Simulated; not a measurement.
# SrPb3 (AuCu3 type): a single-point run

Aim: a sound single-point run of SrPb3 (AuCu3 type). The structure is shown as the input types it.

Method: Kohn-Sham DFT, with the functional, basis and potentials that each input names (as first typed).

**1. Starting point**

It takes space group Pm-3m (No. 221, cubic). Conventional cell: a = 5.055 Å, b = 5.055 Å, c = 5.055 Å, α = 90.00°, β = 90.00°, γ = 90.00°. Sr (site symmetry m-3m) is surrounded by 12 Pb at 3.57 Å. Around Pb (site symmetry 4/mmm) lie 4 Sr at 3.57 Å and 8 Pb at 3.57 Å.

As a file:

```
Sr Pb
1.0
     5.05458    0.00000    0.00000
     0.00000    5.05458    0.00000
     0.00000    0.00000    5.05458
Sr Pb
1 3
Direct
  0.00000 0.00000 0.00000
  0.00000 0.50000 0.50000
  0.50000 0.50000 0.00000
  0.50000 0.00000 0.50000
```

**2. Input and run**

input.yaml reads:

```yaml
crystal:
  lattice:
    - [5.0545756375, 0.0, 0.0]
    - [0.0, 5.0545756375, 0.0]
    - [0.0, 0.0, 5.0545756375]
  atoms:
    - { symbol: Sr, position: [0.0, 0.0, 0.0] }
    - { symbol: Pb, position: [0.0, 0.5, 0.5] }
    - { symbol: Pb, position: [0.5, 0.5, 0.0] }
    - { symbol: Pb, position: [0.5, 0.0, 0.5] }
basis:
  ecutwfc: 420
  ecutrho_ratio: 4
kpoints:
  mp_grid: { grid: [8, 8, 8] }
hamiltonian:
  xc: pbe
  hubbard: { sites: [{ species: Pb, l: p, u_eff: 20.0 }] }
scf:
  occupations: { method: gaussian, width: 0.05 }
  max_iter: 100
output:
  forces: true
  stress: true
```

On the command line:

```
dft run input.yaml --threads 2 --pin off --max-ram 2662MiB --backend cpu --events-out ev --progress --plain --runs-dir out
```

What happens when this is run?

The program finished normally, with warnings (filled band counts differ across k points). That alone doesn't make the input a sound one.

The suspect setting: hamiltonian.hubbard.sites is [{species: Pb, l: p, u_eff: 20.0}]. The U is far outside the few eV that correlated shells need; it reshapes the shell's occupations.

To check: delete hamiltonian.hubbard.sites.

Of two timed runs behind this (inputs of 4 atoms), the shorter took 2 s of wall time and the longer 4.8 s, on 2 threads of Intel Xeon 6975P-C (Granite Rapids). Among them: PBE single point, 2 s. The hosts were shared, and the program was a development build.
